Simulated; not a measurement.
# Ge started on a F site in rocksalt LiF, 64 atoms, charge −1

All numbers come from an electronic-structure code (PAW, plane waves, no spin–orbit coupling) at the single k point (¼, ¼, ¼) without its symmetry partners. The atoms were relaxed with PBEsol in a fixed cell; other functionals are single points on those atoms unless said otherwise. The valence top and gap of the host come from its small cell on a dense mesh, with the band extrema sought between the mesh points, lined up by the mean potential, PBEsol gap 9.05 eV, r²SCAN gap 10.20 eV. The charge correction uses an assumed dielectric constant of 9.0.

Relaxed structure:

```
F Ge Li
1.0
     8.01519    0.00000    0.00000
     0.00000    8.01519    0.00000
     0.00000    0.00000    8.01519
F Ge Li
31 1 32
Direct
  0.24977 0.00017 0.99888
  0.24986 0.00089 0.49997
  0.24955 0.49919 0.99762
  0.74981 0.99969 0.99966
  0.74999 0.00040 0.49982
  0.74982 0.49949 0.99869
  0.74997 0.49940 0.49997
  0.99662 0.24630 0.99651
  0.97963 0.22964 0.49753
  0.99878 0.75042 0.99888
  0.98649 0.76204 0.50019
  0.50074 0.24851 0.99925
  0.51159 0.23828 0.50038
  0.50319 0.75283 0.00186
  0.52115 0.77153 0.50396
  0.99635 0.99748 0.24661
  0.99864 0.99972 0.75090
  0.97861 0.49517 0.22724
  0.98791 0.49912 0.75994
  0.50101 0.00044 0.24879
  0.50304 0.00223 0.75296
  0.51374 0.49927 0.23707
  0.52010 0.50260 0.76974
  0.24566 0.22857 0.22744
  0.24964 0.23882 0.75941
  0.24982 0.76336 0.23663
  0.25380 0.77101 0.77055
  0.74758 0.24616 0.24655
  0.74973 0.24835 0.75099
  0.75007 0.75073 0.24860
  0.75199 0.75275 0.75313
  0.25045 0.50353 0.49458
  0.99814 0.99697 0.99808
  0.99105 0.99497 0.49976
  0.98965 0.50030 0.99319
  0.96878 0.47913 0.48278
  0.50140 0.00152 0.00253
  0.50993 0.00543 0.49885
  0.50850 0.49924 0.00445
  0.53156 0.51967 0.52137
  0.25012 0.23977 0.99303
  0.23055 0.22051 0.48257
  0.24925 0.75830 0.00462
  0.27497 0.78320 0.52590
  0.74753 0.24785 0.99793
  0.74514 0.24069 0.49969
  0.75205 0.75133 0.00269
  0.75453 0.75945 0.49887
  0.25028 0.99520 0.24094
  0.24961 0.00529 0.75933
  0.22267 0.47068 0.21524
  0.26988 0.51967 0.77801
  0.74748 0.99678 0.24803
  0.75184 0.00151 0.75147
  0.74552 0.50024 0.24017
  0.75440 0.49975 0.75888
  0.99294 0.24270 0.24474
  0.00443 0.25449 0.74584
  0.00782 0.74410 0.25714
  0.00403 0.74428 0.74333
  0.49512 0.25668 0.25587
  0.49494 0.25368 0.74432
  0.49189 0.74185 0.25472
  0.50656 0.75544 0.75680
```

Chemical potentials μ are those of reference phases of the elements at zero temperature by the same functional (the usual solids, diamond for C, grey Sn, and the molecules H2, N2, O2, F2, Cl2, Br2 and S8).

```csv
functional,E(defect) − E(host) − Σ nμ + q·E_VBM (eV),monopole (eV),alignment (eV),formation energy at E_F = VBM (eV),moment (μB),"wall time, shared host"
PBEsol,19.50,0.28,0.08,19.86,0 (no spin),45 s on 7 threads of Neoverse-V2 (relaxation)
r²SCAN,20.98,0.28,0.08,21.34,0 (no spin),24 s on 7 threads of Neoverse-V2
```

How does the monopole term follow by hand for this cubic cell?

q²·α·e²/(4πε₀)/(2εL) with the Madelung constant α = 2.837 and e²/4πε₀ = 14.40 eV·Å: 1 × 2.837 × 14.40 / (2 × 9.0 × 8.015) = 0.28 eV.

r²SCAN one-electron levels near the gap (the ten most localised at most), from the host's valence top, not corrected for the charge's images:

| level (eV) | spin | filling | atoms sharing it | element of the atom with most weight |
| --- | --- | --- | --- | --- |
| 6.81 | both | 2.00 | 4.8 | Ge |
| 7.14 | both | 1.04 | 4.2 | Ge |
| 7.14 | both | 0.96 | 4.2 | Ge |

The runs had no spin polarisation though PBEsol leaves holes or close levels at the Fermi level; a state of higher spin may be lower.

All elements are taken at their own reference at once; growth conditions shift these energies, within the limits that competing phases set.

One k point and a cell of this size can leave errors of several tenths of an eV in such numbers.
